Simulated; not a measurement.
## Quasiparticle gap of In3GaP4 (ordered model alloy, started on the GaP lattice) (Amm2)

Aim: the quasiparticle gap of In3GaP4 (ordered model alloy, started on the GaP lattice) (Amm2), starting from LDA.

Method: LDA, then G0W0 on it, plane waves, PAW.

## Step 1: The structure

The structure is orthorhombic, space group Amm2 (No. 38). Conventional cell: a = 4.040 Å, b = 8.091 Å, c = 11.457 Å, α = 90.00°, β = 90.00°, γ = 90.00°. Nearest to In lie 4 P at 2.49 to 2.54 Å. Nearest to In lie 4 P at 2.48 to 2.51 Å. Nearest to Ga lie 4 P at 2.37 to 2.41 Å. Nearest to P lie 1 Ga at 2.37 Å and 3 In at 2.51 Å. Nearest to P lie 4 In at 2.48 to 2.49 Å. Nearest to P lie 2 Ga at 2.41 Å and 2 In at 2.54 Å. It derives from GaP. Farther neighbours are not listed.

The structure was relaxed with LDA. The runs that relaxed it are not among those shown.

The logs state that the PAW files were generated under PBE.

## Step 2: The LDA band structure

Levels along a band path and on the mesh show where this functional puts the band edges.

This step: DFT, LDA, plane waves, PAW; PAW set soft_1.

Input file input.yaml:

```yaml
crystal:
  lattice:
    - [0.0, 5.721329032, -5.721329032]
    - [5.728351558, 5.7170704609, -0.0042585711]
    - [5.728351558, 0.0042585711, -5.7170704609]
  atoms:
    - { symbol: In, position: [0.0008364401, 7.88403e-05, 7.88403e-05] }
    - { symbol: In, position: [0.0009457035, 0.4990542965, -0.0009457035] }
    - { symbol: Ga, position: [0.5000326115, 0.4999673885, -3.26115e-05] }
    - { symbol: In, position: [0.4990058793, 7.88403e-05, 7.88403e-05] }
    - { symbol: In, position: [0.0008364401, 0.5000788403, 0.5000788403] }
    - { symbol: In, position: [0.0009457035, -0.0009457035, 0.4990542965] }
    - { symbol: Ga, position: [0.5000326115, -3.26115e-05, 0.4999673885] }
    - { symbol: In, position: [0.4990058793, 0.5000788403, 0.5000788403] }
    - { symbol: P, position: [0.8585354847, 0.3804661351, 0.8804661351] }
    - { symbol: P, position: [0.8750773538, 0.8749226462, 0.8749226462] }
    - { symbol: P, position: [0.3850342821, 0.8649657179, 0.8649657179] }
    - { symbol: P, position: [0.3805322451, 0.3804661351, 0.8804661351] }
    - { symbol: P, position: [0.8585354847, 0.8804661351, 0.3804661351] }
    - { symbol: P, position: [0.8750773538, 0.3749226462, 0.3749226462] }
    - { symbol: P, position: [0.3850342821, 0.3649657179, 0.3649657179] }
    - { symbol: P, position: [0.3805322451, 0.8804661351, 0.3804661351] }
kpoints:
  mp_grid: { grid: [4, 4, 4] }
  band_path:
    path:
      - [[0.0, 0.0, 0.0], [0.5, 0.0, 0.0]]
      - [[0.0, 0.5, 0.0], [0.0, 0.0, 0.0], [0.0, 0.0, 0.5]]
      - [[0.5, 0.5, 0.5], [0.0, 0.0, 0.0]]
    npoints: 10
hamiltonian:
  xc: lda
  pseudopotentials: { kind: paw, paw: { folder: soft_1 }, xc_functional: pbe }
scf:
  occupations: { method: fermi_dirac, width: 0.02 }
  n_extra_bands: 9
output:
  eigenvalues: true
  write_density: true
  write_potential: true
  elf: true
  volumetric_format: npy
```

Command:

```
$ dft run input.yaml --threads 4 --pin off --max-ram 17510MiB --backend cpu --events-out ev --progress --plain --runs-dir out
```

Numbers of over 12 decimals in the logs are rounded to 6 here.

Log:

```text
scf.n_extra_bands = 9 over 72 filled bands (N_el = 144.0): the run solves 81 bands
Engine: dft, aarch64-unknown-linux-gnu
Pseudopotentials: kind: paw
Pseudopotential: In, paw, valence charge 13, recommended cutoff 420 eV (normal), soft_1/In.paw
Pseudopotential: Ga, paw, valence charge 13, recommended cutoff 420 eV (normal), soft_1/Ga.paw
Pseudopotential: P, paw, valence charge 5, recommended cutoff 420 eV (normal), soft_1/P.paw
Functional definition: SPW92
  exchange = slater_x
  correlation = pw_c
Crystal: 16 atoms, lattice volume = 374.461 Å³
Basis set: ecut = 420 eV, 7391 PW (Γ)
Bands: 81, of which v1, the nominal top of the filled ones, is band 72 counted from 1 (71 counted from 0)
Symmetry: 8 space group operations
Space group: Amm2 (ITA 38), of the structure as read, at distance tolerance 7.2e-5 Å
k-points: 18 of 64 (time reversal used)
Non-local potential: In, projectors of the file, l = 0: 2, l = 1: 2, l = 2: 2, l = 3: 1
Non-local potential: Ga, projectors of the file, l = 0: 2, l = 1: 2, l = 2: 3, l = 3: 1
Non-local potential: P, projectors of the file, l = 0: 2, l = 1: 2, l = 2: 1
PAW form: soft (Blöchl's): semilocal exchange-correlation on the pseudo side does not see the compensation charge
PAW frozen core: In, regenerated for the run's functional, and the local potential with it (the file was generated under x = pbe(κ = 0.804, μ = 0.219515), c = pbe(β = 0.066725))
PAW frozen core: Ga, regenerated for the run's functional, and the local potential with it (the file was generated under x = pbe(κ = 0.804, μ = 0.219515), c = pbe(β = 0.066725))
PAW frozen core: P, regenerated for the run's functional, and the local potential with it (the file was generated under x = pbe(κ = 0.804, μ = 0.219515), c = pbe(β = 0.066725))
PAW one-centre angular grid: In, 590 points (default); XC on 64 Gauss nodes
PAW one-centre angular grid: Ga, 590 points (default); XC on 64 Gauss nodes
PAW one-centre angular grid: P, 110 points (default); XC on 64 Gauss nodes
Initial density: superposition of atomic densities (chi_scale 0.1, normalization cell, long waves kept (reshape's long-wave potential 0.02 eV rms))
Initial wavefunctions: pseudopotential atomic-orbital guess
Functional: x = slater, c = lda
SCF iter   1: F=—  HF=-45970.747019 eV  |F-HF|=—  |Δ(HF+E_count)|=         —  Δρ=3.59e-2  dr2=6.26e0  ethr=3.10e-3  ⟨swp⟩=9.1  Hψ=6953  notcnv=0
preconditioner: auto → Resta (q_TF=auto, 2.327 Å⁻¹)  ε∞=4.4  [insulator: Δε(μ)=0.949 eV  Ē_g=12.532 eV  σ=0.020 eV  W_gap=1.00  n_scr=64 (ndim 8)  ℏωp=23.0 eV  f_vac=0.000  D(μ)=0.00/eV (n_scr^D=0)  ε∞_Penn≈4.4]
SCF iter   2: F=—  HF=-45969.119563 eV  |F-HF|=—  |Δ(HF+E_count)|=    1.63e0  Δρ=1.93e-2  dr2=1.34e0  ethr=3.10e-3  ⟨swp⟩=2.9  Hψ=2365  notcnv=0  defer=44
SCF iter   3: F=—  HF=-45968.817328 eV  |F-HF|=—  |Δ(HF+E_count)|=   3.02e-1  Δρ=4.60e-3  dr2=9.61e-2  ethr=9.33e-4  ⟨swp⟩=3.1  Hψ=2913  notcnv=0  defer=44
SCF iter   4: F=—  HF=-45968.789596 eV  |F-HF|=—  |Δ(HF+E_count)|=   2.77e-2  Δρ=2.24e-3  dr2=1.94e-2  ethr=6.67e-5  ⟨swp⟩=3.2  Hψ=2941  notcnv=0  defer=44
SCF iter   5: F=—  HF=-45968.779105 eV  |F-HF|=—  |Δ(HF+E_count)|=   1.05e-2  Δρ=7.77e-4  dr2=2.56e-3  ethr=1.35e-5  ⟨swp⟩=2.1  Hψ=2845  notcnv=0  defer=46
SCF iter   6: F=—  HF=-45968.779803 eV  |F-HF|=—  |Δ(HF+E_count)|=   6.98e-4  Δρ=2.58e-4  dr2=1.97e-4  ethr=1.78e-6  ⟨swp⟩=2.2  Hψ=2643  notcnv=0  defer=46
SCF iter   7: F=—  HF=-45968.779856 eV  |F-HF|=—  |Δ(HF+E_count)|=   5.34e-5  Δρ=2.94e-5  dr2=2.88e-6  ethr=1.37e-7  ⟨swp⟩=3.0  Hψ=3061  notcnv=0  defer=46
SCF iter   8: F=—  HF=-45968.779815 eV  |F-HF|=—  |Δ(HF+E_count)|=   4.14e-5  Δρ=8.49e-6  dr2=3.87e-7  ethr=2.00e-9  ⟨swp⟩=2.1  Hψ=2765  notcnv=0  defer=46
SCF iter   9: F=-45968.779815 eV  HF=-45968.779815 eV  |F-HF|=2.12e-8  |Δ(HF+E_count)|=   6.63e-8  Δρ=3.61e-6  dr2=6.00e-8  ethr=6.94e-11  ⟨swp⟩=13.8  Hψ=5129  notcnv=0
SCF 1 converged in 9 iterations: F = -45968.779815 eV  dr2 = 6.00e-8
  greatest PAW one-centre occupation: 0.995 electrons in one spin orbital (limit 2), on the Ga atom at site 6 (counted from 0), in its partial waves of l = 2
NSCF: frozen V_eff on 43 k-points
SCF converged after 9 iterations
Free energy (F): -45968.779815 eV
Harris-Foulkes:  -45968.779815 eV  (|F-HF|=2.12e-8)
Internal energy: -45968.779815 eV  (E = F + TS)
E sigma→0 (E₀):  -45968.779815 eV
Entropy (-TS):   -0.000000 eV (-0.000 meV/atom)
Fermi energy:    7.410559 eV
--- Per-component energies (eV) ---
  E_band       = -434.238018
  E_kinetic    = 2099.230352
  E_local      = -11312.715289  (includes V_loc(G=0)·N_el)
  E_nonlocal   = 2068.663563
  E_hartree    = 5211.519733
  E_xc         = -1556.327669
  E_vxc        = -1147.301012  (∫ρ·V_xc dr)
  E_paw        = -32485.665586  (= ΣΔE_a)
  E_vpaw       = -2565.153066  (= ΣTr[D̂ρ^β])
  E_aug_tail   = 0.000084  (compensation charges beyond the density's cutoff)
  E_ewald      = -9999.587987
  E_core_change = 6.102983  (= ΣΔE_core)
  E_smearing   = -0.000000  (= −TS)
  E_closure    = 0.000000  (closes the sum)
  Σ components = -45968.779815   (vs F -45968.779815, Δ=0.00e0)
--- Band table (eV; the first three rows and the last of 18) ---
  k-point 0: bands = [... 68 lower, 6.2088, 7.0553, 7.0790, 7.1360, 7.6837, 8.2884, 8.3981, 8.4407, ... 5 higher]
  k-point 1: bands = [... 68 lower, 6.1710, 6.2039, 6.8883, 6.8948, 8.4464, 8.6246, 8.9482, 8.9505, ... 5 higher]
  k-point 2: bands = [... 68 lower, 6.4911, 6.4911, 6.4954, 6.4954, 8.6978, 8.6978, 9.4001, 9.4001, ... 5 higher]
  k-point 17: bands = [... 68 lower, 5.8398, 5.8398, 6.0336, 6.0336, 9.9965, 9.9965, 10.1643, 10.1643, ... 5 higher]
```

Run time: 41 s. Hardware: 4 threads of Arm Neoverse V1, shared host; peak memory 1.6 GiB; 2.7 min of CPU time.

This step gave:

```
filled bands         : 72
gap                  : 0.5477 eV
valence top at       : Γ
conduction bottom at : Γ
least direct gap     : 0.5477 eV
```

Over mesh and path the gap is 0.548 eV, in a supercell, where edges may be folded.

Electronic bands along the path, in eV, zero at the top of the highest nominally filled band:

```csv
point,band 69,band 70,band 71,band 72,band 73,band 74,band 75,band 76
Γ,-0.93,-0.08,-0.06,0.00,0.55,1.15,1.26,1.30
halfway,-1.04,-0.92,-0.24,-0.20,1.14,1.71,1.75,1.81
X,-0.84,-0.73,-0.51,-0.50,1.27,1.98,2.06,2.08
jump to Y,-0.64,-0.64,-0.64,-0.64,1.56,1.56,2.26,2.26
halfway,-0.96,-0.93,-0.25,-0.24,1.31,1.49,1.81,1.81
Γ,-0.93,-0.08,-0.06,0.00,0.55,1.15,1.26,1.30
halfway,-0.96,-0.93,-0.25,-0.24,1.31,1.49,1.81,1.81
Z,-0.64,-0.64,-0.64,-0.64,1.56,1.56,2.26,2.26
jump to R,-0.84,-0.73,-0.51,-0.50,1.27,1.98,2.06,2.08
halfway,-1.04,-0.92,-0.24,-0.20,1.14,1.71,1.75,1.81
Γ,-0.93,-0.08,-0.06,0.00,0.55,1.15,1.26,1.30
```

Electrostatic potential energy in the ac plane at fractional y = 0.000, with atoms of In and Ga within 0.2 Å of it. With pseudopotentials it is smooth inside the atoms' cores, unlike the true potential.

Ten even steps from '_' (-31 eV) to '@' (11 eV), each cell a mean:
```
____..++%%@@@@@@%%++..______--##@@@@@@@@##--__
____..++%%%%%%%%%%%%==..____--##%%%%%%%%%%**--
==--==**%%%%%%##%%%%%%**----++%%%%##****##%%##
%%####%%@@%%##****%%%%%%%%##%%%%@@%%**++**%%@@
@@@@@@@@@@@@%%##**##%%@@@@@@@@@@@@@@##****%%@@
@@@@@@@@@@@@@@%%%%%%%%@@@@@@@@@@@@@@@@%%##%%@@
@@@@@@@@@@@@@@@@%%%%%%@@@@@@@@@@@@@@@@@@%%%%@@
%%@@@@@@@@@@@@@@%%%%%%%%@@@@@@@@@@@@@@%%%%####
**%%@@@@@@@@@@@@##******%%@@@@@@@@@@@@%%++----
..==##@@@@@@@@@@####@@@@####@@@@@@@@@@##--____
____==%%@@@@@@@@####@@@@@@##%%@@@@@@@@%%==____
____::**@@@@@@@@%%##@@@@@@@@**%%@@@@@@%%**..__
____..++%%%%%%%%%%####@@@@@@**%%%%%%%%%%%%==..
::..::++%%%%##**##%%####%%##**%%%%##**##%%%%++
##****##%%%%##++++##%%%%######%%%%##==++##%%%%
@@%%%%%%@@@@%%**++**%%@@@@@@@@@@@@%%**++**%%@@
@@@@@@@@@@@@@@%%####%%@@@@@@@@@@@@@@%%####%%@@
@@@@@@@@@@@@@@@@%%%%%%@@@@@@@@@@@@@@@@%%%%%%@@
@@@@@@@@@@@@@@@@%%%%%%@@@@@@@@@@@@@@@@%%%%%%%%
##%%@@@@@@@@@@%%##++++**%%@@@@@@@@@@@@%%**++++
--**%%@@@@@@@@%%**::..::==##@@@@@@@@@@##==....
__::**%%@@@@@@%%**..______==%%@@@@@@@@##--____
____--##@@@@@@@@##::______..**%%@@@@@@%%==____
```
Columns run along a (8.1 Å; values clipped at the 3rd and 97th percentile), rows up along c (8.1 Å). Atoms in or near the plane, at fractional coordinates: In at (0.00, 0.00), In at (0.50, 0.00), In at (0.00, 0.50), Ga at (0.50, 0.50).

Valence density in the ac plane at fractional y = 0.000, with atoms of In and Ga within 0.2 Å of it. It is the smooth field of the valence electrons, not physical close to the nuclei.

Ten steps, logarithmic in the rise over the least value, from '_' (0 e/Å³) to '@' (31 e/Å³), each cell a mean:
```
##**==::..______..::++**##++--............--**
++++==::............::==++++--............::--
::--::................::----::......::........
....................................::::......
____________..........____________....::::....
______________........______________..........
________________......________________........
..______________........______________........
::..____________..::::....____________..::----
++--..__________..--++++--..__________..--++++
##++::..________..--##@@##--..________..--++##
##**==....____....::**@@@@++::..........::==**
****==::............--**##++::............::++
====--::......::......::----::......::......::
..............::::..................::::......
__________....::::::....________....::::::....
____________..........____________............
______________........______________..........
________________........______________........
..______________..::::....____________....::::
--..____________..--====::..__________..::====
**==..__________..==****++--..________..--++**
##**--..________..==**####++::..______..::++##
```
Columns run along a (8.1 Å), rows up along c (8.1 Å). Atoms in or near the plane, at fractional coordinates: In at (0.00, 0.00), In at (0.50, 0.00), In at (0.00, 0.50), Ga at (0.50, 0.50).

(Part 1 of 2 ends here.)

[Paths, hosts, dates, memory and timing lines, banners, echoed tables and standing remarks are left out of the program output.]

[Logs are printed without paths, hosts, clocks, repeated set-up lines and the standing remarks that a program may print on its own settings, such as how far it seeks lower states.]

[Runs of the session that timed out or met a known fault of the program may be left out.]

[Cells called generated may have been cut or substituted from an entry of the Crystallography Open Database or the Materials Project.]

[Hosts, paths, dates, database ids (printed as entryN), source tags and the programs' standing remarks are cut or masked in the printed files.]

[Where an RPA ε∞ is given, it is that of the G0W0 mesh and is not shown converged in it. Names of k-points follow the symmetry that the program found, which can be lower than the space group named. Band edges on a path are those of the sampled points; other points can move an edge, and change direct to indirect where valleys lie close.]

[Hybrid gaps are those of their k-mesh and are not shown converged in it.]
